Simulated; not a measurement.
BaBr2, 3R-MoS2 type, relaxed with r2SCAN+rVV10, was run in a PAW code under altered settings. All numbers are computed, without spin polarisation but where a row says otherwise.

```yaml
crystal:
  lattice:
    - [2.31648, 1.33742, 6.51410]
    - [-2.31648, 1.33742, 6.51410]
    - [0.00000, -2.67484, 6.51410]
  atoms:
    - { symbol: Ba, position: [0.00039, 0.00039, 0.00039] }
    - { symbol: Br, position: [0.42645, 0.42645, 0.42645] }
    - { symbol: Br, position: [0.23982, 0.23982, 0.23982] }
```

The base run's other keys:
```yaml
kpoints:
  mp_grid: { grid: [4, 4, 4] }
hamiltonian:
  xc: hse06
scf:
  occupations: { method: fixed }
  n_extra_bands: 4
```

It takes 16 iterations with 2337 plane waves at 420 eV and 13 k points, and leaves a mean stress of +0.62 GPa. The gap over this mesh is 4.663 eV.

Outcomes, with energy and stress as changes against the base:
```
                                     setting    outcome  ΔF (meV/atom)  Δ mean stress (GPa)  gap on the mesh (eV)  iterations
    PBE hybrid, exx coeff 0.5, omega 0.5 1/Å  converged              –                 -0.2                 4.685          19
      PBE hybrid, exx coeff 0.35, unscreened  converged              –                 -0.1                 6.085          17
    PBE hybrid, exx coeff 0.4, omega 0.3 1/Å  converged              –                 -0.2                 4.969          15
PBE hybrid, exx coeff 0.35, omega 0.2078 1/Å  converged              –                 -0.1                 5.098          14
                             scf.n_bands: 12    refused              –                    –                     –           –
```
A dash marks a value that wasn't obtained or can't be compared. Stress is positive in compression.

- PBE hybrid, exx coeff 0.5, omega 0.5 1/Å. That is 50 % exact exchange, screened with ω = 0.5 1/Å, against HSE06's 25 % screened at 0.208 1/Å. The mean stress moves by -0.2 GPa and the gap on the mesh by +0.022 eV (to 4.685). Totals of different functionals aren't comparable.
- PBE hybrid, exx coeff 0.35, unscreened. That is 35 % exact exchange, at all ranges, against HSE06's 25 % screened at 0.208 1/Å. The mean stress moves by -0.1 GPa and the gap on the mesh by +1.422 eV (to 6.085). Totals of different functionals aren't comparable.
- PBE hybrid, exx coeff 0.4, omega 0.3 1/Å. That is 40 % exact exchange, screened with ω = 0.3 1/Å, against HSE06's 25 % screened at 0.208 1/Å. The mean stress moves by -0.2 GPa and the gap on the mesh by +0.307 eV (to 4.969). Totals of different functionals aren't comparable.
- PBE hybrid, exx coeff 0.35, omega 0.2078 1/Å. That is 35 % exact exchange, screened with ω = 0.2078 1/Å, against HSE06's 25 % screened at 0.208 1/Å. The mean stress moves by -0.1 GPa and the gap on the mesh by +0.435 eV (to 5.098). Totals of different functionals aren't comparable.
- scf.n_bands: 12. The program doesn't start. Error: YAML parse error: line 17 column 3: unknown field `n_bands`, expected one of max_iter, algorithm, n_extra_bands, self_checks, convergence, lower_state_search, omitted_lower_state_checks, lower_solution_reach, mixing, occupations, eigensolver, initial_density, exx

The runs are scalar-relativistic, without spin-orbit coupling.

The stress of a hybrid is loosely converged in these runs.

Timing: 5 of the runs behind this (inputs of 3 atoms) needed 16 to 19 s of wall time each (median 18 s), on 4 threads (processor not recorded). For example: HSE06 single point, 18 s. Launch command: `dft run input.yaml --threads 4 --pin off --max-ram 3686MiB --backend cpu --events-out ev --progress --plain --runs-dir out`. The program was a development build.
